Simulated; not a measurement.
Method: DFT PBE, scalar-relativistic, plane waves, PAW. All cells share a 420 eV cutoff and Γ-centred k meshes spaced at most about 0.3 Å⁻¹ (about 0.25 or finer for metals, 2π included). No spin polarisation.

Temperature and zero-point effects are left out.

Question: Order these relaxed structures of Sr4HfO by energy, lowest first, with the energy over the lowest of them.
A.

```xyz
6
Lattice="8.4712 0.0000 0.0000 -4.2356 7.3363 0.0000 0.0000 0.0000 3.5269" Properties=species:S:1:pos:R:3 pbc="T T T"
Sr    0.0000    4.8908    0.0000
Sr    0.0000    1.8712    1.7635
Sr    2.6151    6.4007    1.7635
Sr   -2.6151    6.4007    1.7635
Hf    4.2356    2.4454    0.0000
O     0.0000    0.0000    0.0000
```

B.

```xyz
6
Lattice="0.0000 5.3570 5.3570 5.3570 0.0000 5.3570 5.3570 5.3570 0.0000" Properties=species:S:1:pos:R:3 pbc="T T T"
Sr    1.3493    4.0078    4.0078
Sr    4.0078    1.3493    4.0078
Sr    4.0078    4.0078    1.3493
Sr    1.3493    1.3493    1.3493
Hf    8.0356    8.0356    8.0356
O     2.6785    2.6785    2.6785
```

Answer: B (0 meV/atom), A (113 meV/atom). Forms: B F-43m; A P-6m2. Counting Hf or Sr atoms around O (for each partner element, those within 1.25 times its shortest distance or 1.15 times the sum of covalent radii, where it is the nearest in units of that sum or under 1.3): B has O 4; A has O 6. Both come from invented guesses. The lowest form computed isn't among them: it has space group P-6m2 (No. 187), 32.2 Å³/atom and lies 0.52 eV/atom below the best shown. Even the lowest of the cells shown lies +0.05 eV/atom against the elements.

These runs have no spin–orbit coupling, which can matter for Hf. Cells relaxed within their symmetry can be saddle points. Some candidate types were left out of the draw beforehand, so a known form may be missing.
